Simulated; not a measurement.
# Polarity and tunnelling in Mg/AlN/TaN, part 2 of 6

Wanted: the change of resistance of Mg/AlN/TaN with the barrier's polarity. The lower electrode is Mg hcp(0001), the upper one TaN rock salt(111); the barrier is AlN zinc blende(111) (whole bilayers). In the first transport cell, after relaxation, the nearest pair of electrode and barrier is Mg–N at 2.44 Å, at a slant, at the lower face and Ta–Al at 3.14 Å, at a slant, at the upper one. All share a net of side 3.151 Å, which strains the lower electrode by -1.2 %, the upper one by +0.8 % and the barrier by +1.3 %, against typed lattice constants near PBE's. The first steps treat the bulk electrodes alone.

PBE DFT, plane waves, PAW files (the session's first sound run).

So far: Set-up; Layer spacing of the electrode, 2 atoms, electrode Mg hcp(0001); The strained electrode, 6 atoms, electrode TaN rock salt(111).

**4. Relaxation, box 39.4 Å, polarity N face on the lower electrode**

System of this step: Mg/AlN/TaN. The cell holds 16 atoms: 4 Mg, 6 N, 4 Al and 2 Ta. Its edges and angles: a = 3.151 Å, b = 3.151 Å, c = 39.358 Å, α = 90.0°, β = 90.0°, γ = 120.0°. Vacuum lies along c.

Tunnelling depends exponentially on distance, so the interfaces are relaxed first. A short slab in vacuum serves: only the barrier and the layers next to it are taken over, and later cells can add or drop layers in the barrier's middle. The dipole correction removes the field that unlike faces would set up across the vacuum.

Contents of input.yaml:

```yaml
crystal:
  lattice:
    - [3.151, 0.0, 0.0]
    - [-1.5755, 2.7288460473, 0.0]
    - [0.0, 0.0, 39.3576997166]
  atoms:
    - { symbol: Mg, position: [0.0, 0.0, 0.2032639117] }
    - { symbol: Mg, position: [0.33333333, 0.66666667, 0.2697619035] }
    - { symbol: Mg, position: [0.0, 0.0, 0.3362598953] }
    - { symbol: Mg, position: [0.33333333, 0.66666667, 0.4027578872] }
    - { symbol: "N", position: [0.66666667, 0.33333333, 0.4328135048] }
    - { symbol: Al, position: [0.0, 0.0, 0.4488055059] }
    - { symbol: "N", position: [0.0, 0.0, 0.4967815091] }
    - { symbol: Al, position: [0.33333333, 0.66666667, 0.5127735102] }
    - { symbol: "N", position: [0.33333333, 0.66666667, 0.5607495134] }
    - { symbol: Al, position: [0.66666667, 0.33333333, 0.5767415145] }
    - { symbol: "N", position: [0.66666667, 0.33333333, 0.6247175177] }
    - { symbol: Al, position: [0.0, 0.0, 0.6407095188] }
    - { symbol: Ta, position: [0.33333333, 0.66666667, 0.7000359471] }
    - { symbol: "N", position: [0.66666667, 0.33333333, 0.7322693275] }
    - { symbol: Ta, position: [0.0, 0.0, 0.7645027079] }
    - { symbol: "N", position: [0.33333333, 0.66666667, 0.7967360883] }
kpoints:
  mp_grid: { grid: [8, 8, 1] }
scf:
  occupations: { method: fermi_dirac, width: 0.1 }
  max_iter: 150
hamiltonian:
  xc: pbe
efield:
  axis: 3
  dipole_correction: true
relax:
  f_tol: 0.04
  max_steps: 90
output:
  forces: true
```

Launch:

```
$ dft run input.yaml --threads 4 --pin off --max-ram 10240MiB --backend cpu --events-out ev --progress --plain --runs-dir out
```

Numbers of over 12 decimals in the logs are rounded to 6 here.

The log of the run:

```text
[...]
Crystal: 16 atoms, lattice volume = 338.421 Å³
Basis set: ecut = 420 eV, 6551 PW (Γ), exchange–correlation on 48×48×540 points (8 copies of the dense FFT grid, shifted against one another)
Bands: 70, of which v1, the nominal top of the filled ones, is band 54 counted from 1 (53 counted from 0)
Symmetry: 6 space group operations
[...]
k-points: 10 of 64 (time reversal used)
[...]
SCF iter   1: F=—  HF=-32023.915036 eV  |F-HF|=—  |Δ(HF+E_count)|=         —  Δρ=7.82e-3  dr2=1.52e1  ethr=1.77e-3  p=-0.121 e·Å  D=-6.47e-2 V/Å  ΔV_dip=2.55 eV  dr2_dipole=1.21e1  V_vac-E_F(+/−)=6.51/3.97 eV  ⟨swp⟩=12.8  Hψ=4084  notcnv=0  defer=12
efield: sawtooth ramp at fractional position 0.9500 (placed from the atoms, in the widest stretch of the axis that holds none; the zero of the levels goes with the place), width 0.1000; the density the first Hamiltonian is built on has a dipole p = -0.121 e·Å; the dipole correction subtracts the counter field D = -6.47e-2 V/Å, which shifts the + side's vacuum level by +2.55 eV against the − side's; the planar-averaged density in the ramp window peaks in size at 6.1e-5 e/Å³
[...]
SCF iter   2: F=—  HF=-32023.728137 eV  |F-HF|=—  |Δ(HF+E_count)|=   1.87e-1  Δρ=5.85e-3  dr2=1.65e0  ethr=1.77e-3  p=-0.197 e·Å  D=-1.05e-1 V/Å  ΔV_dip=4.15 eV  dr2_dipole=1.38e0  V_vac-E_F(+/−)=7.87/3.72 eV  ⟨swp⟩=2.8  Hψ=931  notcnv=0  defer=31
[...]
SCF iter   8: F=-32023.682048 eV  HF=-32023.682082 eV  |F-HF|=3.43e-5  |Δ(HF+E_count)|=   6.40e-6  Δρ=3.74e-5  dr2=2.45e-5  ethr=3.70e-8  p=-0.183 e·Å  D=-9.81e-2 V/Å  ΔV_dip=3.86 eV  dr2_dipole=1.25e-5  V_vac-E_F(+/−)=7.54/3.68 eV  ⟨swp⟩=4.3  Hψ=2792  notcnv=0
SCF 1 converged in 8 iterations: F = -32023.682048 eV  dr2 = 2.45e-5
[...]
relax step   1: F+E_penalty+E_count = -32023.68204762 eV  Δ(F+E_penalty+E_count) = +0.000e0 eV  max|allowed force component| = 4.922e0 eV/Å  Δτ_max = 0.0000 Å  (8 SCF iters, dr2 threshold 4.00e-5 eV, accepted)
[...]
SCF iter   1: F=—  HF=-32025.452015 eV  |F-HF|=—  |Δ(HF+E_count)|=         —  Δρ=1.39e-2  dr2=1.42e0  ethr=1.30e-3  p=-0.183 e·Å  D=-9.81e-2 V/Å  ΔV_dip=3.86 eV  dr2_dipole=1.03e0  V_vac-E_F(+/−)=7.48/3.62 eV  ⟨swp⟩=1.2  Hψ=2884  notcnv=0  defer=21
efield: sawtooth ramp at fractional position 0.9500 (handed on by an earlier solve), width 0.1000; the density the first Hamiltonian is built on has a dipole p = -0.183 e·Å; the dipole correction subtracts the counter field D = -9.81e-2 V/Å, which shifts the + side's vacuum level by +3.86 eV against the − side's; the planar-averaged density in the ramp window peaks in size at 1.0e-5 e/Å³
[...]
SCF iter   2: F=—  HF=-32025.352030 eV  |F-HF|=—  |Δ(HF+E_count)|=   1.00e-1  Δρ=1.08e-2  dr2=3.99e-1  ethr=1.30e-3  p=-0.067 e·Å  D=-3.58e-2 V/Å  ΔV_dip=1.41 eV  dr2_dipole=3.09e-2  V_vac-E_F(+/−)=5.07/3.66 eV  ⟨swp⟩=3.8  Hψ=1403  notcnv=0  defer=23
[...]
SCF iter   6: F=-32025.229439 eV  HF=-32025.229487 eV  |F-HF|=4.83e-5  |Δ(HF+E_count)|=   8.32e-6  Δρ=7.69e-5  dr2=5.97e-5  ethr=9.26e-8  p=-0.113 e·Å  D=-6.06e-2 V/Å  ΔV_dip=2.39 eV  dr2_dipole=2.83e-6  V_vac-E_F(+/−)=6.05/3.66 eV  ⟨swp⟩=3.8  Hψ=2594  notcnv=0
WARN: efield: at this solve's end the planar-averaged density reaches 1.04e-5 e/Å³ inside the ramp window [0.9246, 0.0754] (bound 1e-5 e/Å³); the window's nearer edge stands 5.04 Å from this solve's nearest atom along the axis. Its work functions, free energy, forces, stress, dipole, levels and responses can be off, and this figure does not tell by how much. A short vacuum, a low `basis.ecutwfc` or `basis.ecutrho_ratio` and negative occupations (`scf.occupations.method`) can put density there. See the manual's quickstart, § The vacuum guard
SCF 2 converged in 6 iterations: F = -32025.229439 eV  dr2 = 5.97e-5
relax step   2: F+E_penalty+E_count = -32025.22943857 eV  Δ(F+E_penalty+E_count) = -1.547e0 eV  max|allowed force component| = 2.245e0 eV/Å  Δτ_max = 0.1952 Å  (6 SCF iters, dr2 threshold 1.00e-4 eV, accepted)
[...]
SCF iter   1: F=—  HF=-32025.601364 eV  |F-HF|=—  |Δ(HF+E_count)|=         —  Δρ=4.96e-3  dr2=6.38e-1  ethr=5.87e-4  p=-0.113 e·Å  D=-6.06e-2 V/Å  ΔV_dip=2.39 eV  dr2_dipole=5.65e-1  V_vac-E_F(+/−)=6.03/3.65 eV  ⟨swp⟩=1.2  Hψ=2702  notcnv=0  defer=24
efield: sawtooth ramp at fractional position 0.9479 (placed anew in the vacuum of the place that an earlier solve handed on: the zero of the levels moves with the ramp), width 0.1000; the density the first Hamiltonian is built on has a dipole p = -0.113 e·Å; the dipole correction subtracts the counter field D = -6.06e-2 V/Å, which shifts the + side's vacuum level by +2.39 eV against the − side's; the planar-averaged density in the ramp window peaks in size at 7.2e-6 e/Å³
[...]
SCF iter   2: F=—  HF=-32025.586699 eV  |F-HF|=—  |Δ(HF+E_count)|=   1.47e-2  Δρ=2.53e-3  dr2=3.43e-2  ethr=5.87e-4  p=-0.088 e·Å  D=-4.70e-2 V/Å  ΔV_dip=1.85 eV  dr2_dipole=9.03e-3  V_vac-E_F(+/−)=5.51/3.66 eV  ⟨swp⟩=2.0  Hψ=1028  notcnv=0  defer=24
[...]
SCF iter   6: F=-32025.582519 eV  HF=-32025.582557 eV  |F-HF|=3.81e-5  |Δ(HF+E_count)|=   3.48e-5  Δρ=5.02e-5  dr2=3.65e-5  ethr=9.26e-8  p=-0.093 e·Å  D=-4.98e-2 V/Å  ΔV_dip=1.96 eV  dr2_dipole=6.88e-6  V_vac-E_F(+/−)=5.63/3.67 eV  ⟨swp⟩=3.4  Hψ=2604  notcnv=0
SCF 3 converged in 6 iterations: F = -32025.582519 eV  dr2 = 3.65e-5
[...]
relax step   3: F+E_penalty+E_count = -32025.58251872 eV  Δ(F+E_penalty+E_count) = -3.531e-1 eV  max|allowed force component| = 7.135e-1 eV/Å  Δτ_max = 0.1955 Å  (6 SCF iters, dr2 threshold 1.00e-4 eV, accepted)
[...]
relax step   4: F+E_penalty+E_count = -32025.69489751 eV  Δ(F+E_penalty+E_count) = -1.124e-1 eV  max|allowed force component| = 3.921e-1 eV/Å  Δτ_max = 0.2000 Å  (6 SCF iters, dr2 threshold 5.14e-5 eV, accepted)
[...]
relax step   5: F+E_penalty+E_count = -32025.71236079 eV  Δ(F+E_penalty+E_count) = -1.746e-2 eV  max|allowed force component| = 2.279e-1 eV/Å  Δτ_max = 0.0948 Å  (7 SCF iters, dr2 threshold 1.55e-5 eV, accepted)
[...]
relax step   6: F+E_penalty+E_count = -32025.71439252 eV  Δ(F+E_penalty+E_count) = -2.032e-3 eV  max|allowed force component| = 2.936e-2 eV/Å  Δτ_max = 0.0088 Å  (5 SCF iters, dr2 threshold 1.57e-5 eV, accepted)
[...]
SCF iter   5: F=-32025.714400 eV  HF=-32025.714400 eV  |F-HF|=2.88e-8  |Δ(HF+E_count)|=   3.01e-8  Δρ=2.30e-6  dr2=3.47e-8  ethr=9.26e-11  p=-0.099 e·Å  D=-5.31e-2 V/Å  ΔV_dip=2.09 eV  dr2_dipole=6.88e-9  V_vac-E_F(+/−)=5.74/3.65 eV  ⟨swp⟩=3.9  Hψ=2711  notcnv=0
[...]
SCF 7 converged in 5 iterations: F = -32025.714400 eV  dr2 = 3.47e-8
relax step   7: F+E_penalty+E_count = -32025.71439967 eV  Δ(F+E_penalty+E_count) = -7.148e-6 eV  max|allowed force component| = 3.150e-2 eV/Å  Δτ_max = 0.0000 Å  (5 SCF iters, accepted)
SCF converged after 5 iterations
Free energy (F): -32025.714400 eV
[...]
Internal energy: -32025.541759 eV  (E = F + TS)
E sigma→0 (E₀):  -32025.628079 eV
Entropy (-TS):   -0.172641 eV (-10.790 meV/atom)
Fermi energy:    4.808312 eV
Dipole field:    D = -0.052973 V/Å  (p = -0.099071 e·Å, saw-weighted, corrected)
Work function:   Φ+ = 5.7344 eV   Φ− = 3.6495 eV
Levels:          The Fermi level and band energies are counted from a zero that moves with the ramp; work functions are not
Vacuum region:   at the solve's end the planar-averaged density reaches 1.46e-5 e/Å³ inside the ramp window [0.9225, 0.0733] (bound 1e-5 e/Å³); by the running means of the window's planes the mean density over a ramp is at most 1.42e-5 e/Å³, which is held to the bound (the quickstart, § The vacuum guard, A window that rings)
[...]
--- Forces (eV/Å), atoms counted from 1 ---
  atom   1  Mg     0.00000000    -0.00000000     0.00074908
  atom   2  Mg     0.00000000     0.00000000    -0.00008848
  atom   3  Mg    -0.00000000    -0.00000000    -0.00225438
  atom   4  Mg     0.00000000     0.00000000     0.00693086
  atom   5  N      0.00000000    -0.00000000    -0.00735298
  atom   6  Al     0.00000000    -0.00000000     0.01192024
  atom   7  N      0.00000000     0.00000000    -0.00719340
  atom   8  Al     0.00000000    -0.00000000    -0.00324988
  atom   9  N      0.00000000     0.00000000     0.00590312
  atom  10  Al     0.00000000    -0.00000000    -0.02698766
  atom  11  N      0.00000000     0.00000000     0.03149995
  atom  12  Al     0.00000000    -0.00000000    -0.01099799
  atom  13  Ta     0.00000000     0.00000000     0.00615864
  atom  14  N      0.00000000    -0.00000000    -0.00040190
  atom  15  Ta     0.00000000     0.00000000    -0.00319724
  atom  16  N      0.00000000     0.00000000    -0.00141375
  max |Σ_I F_I| component: 2.42e-5 eV/Å
--- Relaxed structure (7 steps of the walk, 7 accepted, 0 SCFs on fresh bases) ---
  F+E_penalty+E_count = -32025.71439967 eV   max|allowed force component| = 3.150e-2 eV/Å
  atoms:
    - { symbol: Mg, position: [-2.043684104060889e-17, -3.335654705311748e-17, 0.196020] }
    - { symbol: Mg, position: [0.333333, 0.666667, 0.262199] }
    - { symbol: Mg, position: [-2.1122337071209626e-17, -3.4727539114318946e-17, 0.326448] }
    - { symbol: Mg, position: [0.333333, 0.666667, 0.389865] }
    - { symbol: N, position: [0.666667, 0.333333, 0.431242] }
    - { symbol: Al, position: [-1.8344278476121952e-17, -2.91714219241436e-17, 0.449403] }
    - { symbol: N, position: [-1.8385545026101687e-17, -2.925395502410307e-17, 0.497224] }
    - { symbol: Al, position: [0.333333, 0.666667, 0.513833] }
    - { symbol: N, position: [0.333333, 0.666667, 0.561679] }
    - { symbol: Al, position: [0.666667, 0.333333, 0.578302] }
    - { symbol: N, position: [0.666667, 0.333333, 0.626182] }
    - { symbol: Al, position: [-1.757231114818386e-17, -2.7627487268267414e-17, 0.644200] }
    - { symbol: Ta, position: [0.333333, 0.666667, 0.709312] }
    - { symbol: N, position: [0.666667, 0.333333, 0.740745] }
    - { symbol: Ta, position: [-1.5675665365647396e-17, -2.3834195703194487e-17, 0.775100] }
    - { symbol: N, position: [0.333333, 0.666667, 0.797927] }
```

Run time: 31 s. Hardware: 4 threads of Arm Neoverse V1, shared host; peak memory 0.88 GiB.

The steps of the relaxation:

```
step  energy less that of the first step (eV)  largest force component (eV/Å)
   1                                   0.0000                          4.9218
   2                                  -1.5474                          2.2447
   3                                  -1.9005                          0.7135
   4                                  -2.0129                          0.3921
   5                                  -2.0303                          0.2279
   6                                  -2.0323                          0.0294
   7                                  -2.0324                          0.0315
```

The run keeps the 6 symmetry operations that it works with, so distortions that break them were not tested.

The atoms that moved most (Å):

```
atom     dx     dy      dz  length
 Mg4  0.000  0.000  -0.507   0.507
Ta15  0.000  0.000   0.417   0.417
 Mg3  0.000  0.000  -0.386   0.386
Ta13  0.000  0.000   0.365   0.365
 N14  0.000  0.000   0.334   0.334
 Mg2  0.000  0.000  -0.298   0.298
 Mg1  0.000  0.000  -0.285   0.285
Al12  0.000  0.000   0.137   0.137
```

Numbers from this step:

* free energy: -32025.7144 eV
* Fermi energy: 4.808 eV

The largest force component on a free atom ends at 0.031 eV/Å. At one or more of this run's solves the program warned of density in the dipole ramp over its bound, where dipole, forces and levels can be off.

(Continued in part 3 of 6.)

[Logs are printed without paths, hosts, clocks, repeated set-up lines and the standing remarks that a program may print on its own settings, such as how far it seeks lower states.]

[Hosts, paths, dates, database ids (printed as entryN), source tags and the programs' standing remarks are cut or masked in the printed files.]
